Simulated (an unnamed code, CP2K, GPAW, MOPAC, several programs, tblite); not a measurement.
# Many methods on one cell: BaSrO2 (ordering on rocksalt)

BaSrO2 as one 4-atom ordering (R-3m) on the rocksalt lattice, relaxed with r2SCAN in the unnamed code, was computed with several methods. It is trigonal, R-3m (No. 166); a = 3.776 Å, c = 18.620 Å in the conventional setting, 19.16 Å³ an atom. Around Sr lie 6 O at 2.62 Å; around Ba lie 6 O at 2.73 Å; around O lie 3 Sr at 2.62 Å and 3 Ba at 2.73 Å. These are computed values for a spin-unpolarised cell that may be hypothetical; none is a measurement.

```
Sr Ba O
1.0
     1.88792    1.08999    6.20667
    -1.88792    1.08999    6.20667
     0.00000   -2.17998    6.20667
Sr Ba O
1 1 2
Cartesian
  1.8879 1.0900 6.2067
  0.0000 0.0000 9.3100
  0.0000 0.0000 4.7515
  0.0000 0.0000 13.8685
```

Gaps and times are for a single point on this cell; volume and bulk modulus come from each method's own relaxation or energy curve at fixed shape, which is too stiff where a cell has free coordinates or axes. Times are rough, from shared hosts (Arm Neoverse V1), and each method has its own mesh and cell size. A dagger marks a closed or tiny gap in a crystal that DFT finds insulating: a failure of the method or a wrong SCF state. A double dagger marks a value from a curve with shape and coordinates held. PM6 (MOPAC): levels, charges or heat of formation failed a check of plausibility, so no values are given. PM6 (MOPAC), PM7 (MOPAC), GFN2-xTB (tblite) treat a cluster of cells at its zone centre, which samples few k points: where these miss a band edge, the gap comes out too large for that reason alone. Gaps from k meshes are read at a limited set of points (mesh, symmetry points, PBE's band edges), so each method's own least gap may be somewhat smaller. xTB and the PM methods were fitted mostly to molecules, and can miss a solid's gap by electronvolts. Minimal bases can be far off for gaps. GLLB-SC's gap includes the derivative discontinuity. d marks a direct gap, i an indirect one (no mark: not told apart), a dash a value that wasn't computed or didn't pass its checks.

| method | kind | gap (eV) | own volume (Å³/atom) | bulk modulus (GPa) | atoms computed | processor time |
| --- | --- | --- | --- | --- | --- | --- |
| light PBE (260 eV and a coarse mesh) | light plane-wave | 2.63 d | – | – | 4 | 1.5 s |
| PM7 (MOPAC) | semi-empirical | 2.23 | – | – | 108 | – |
| PBE | semilocal | 2.65 d | 19.52 | 76‡ | 4 | 8.2 s |
| r2SCAN | semilocal | 3.03 d | 19.16 | 84‡ | 4 | 19 s |
| PM6 (MOPAC) | semi-empirical | – | – | – | 108 | – |
| GFN2-xTB (tblite) | tight binding | 0.00† | – | – | 108 | – |
| PBE/SZV (CP2K) | small basis | 0.10 d | – | – | 4 | – |
| PBE/DZVP (CP2K) | small basis | 2.65 i | 19.95‡ | 76‡ | 4 | – |
| GLLB-SC (GPAW) | model potential | 5.62 | – | – | 4 | – |
| PBE/single zeta (GPAW) | small basis | 2.17 i | – | – | 4 | – |

Against r2SCAN (3.03 eV) and with closed or daggered gaps left aside, the nearest gap at the points sampled is that of PBE/DZVP (CP2K) (-0.38 eV) and the farthest that of PBE/SZV (CP2K) (-2.93 eV). r2SCAN is only a yardstick of convenience: semilocal gaps usually lie below measured ones, which GLLB-SC and hybrids aim to mend.

Volumes against r2SCAN's: PBE +1.9 %.

Runs without a result: GFN1-xTB (tblite) (single point).

Spin-orbit coupling is left out.
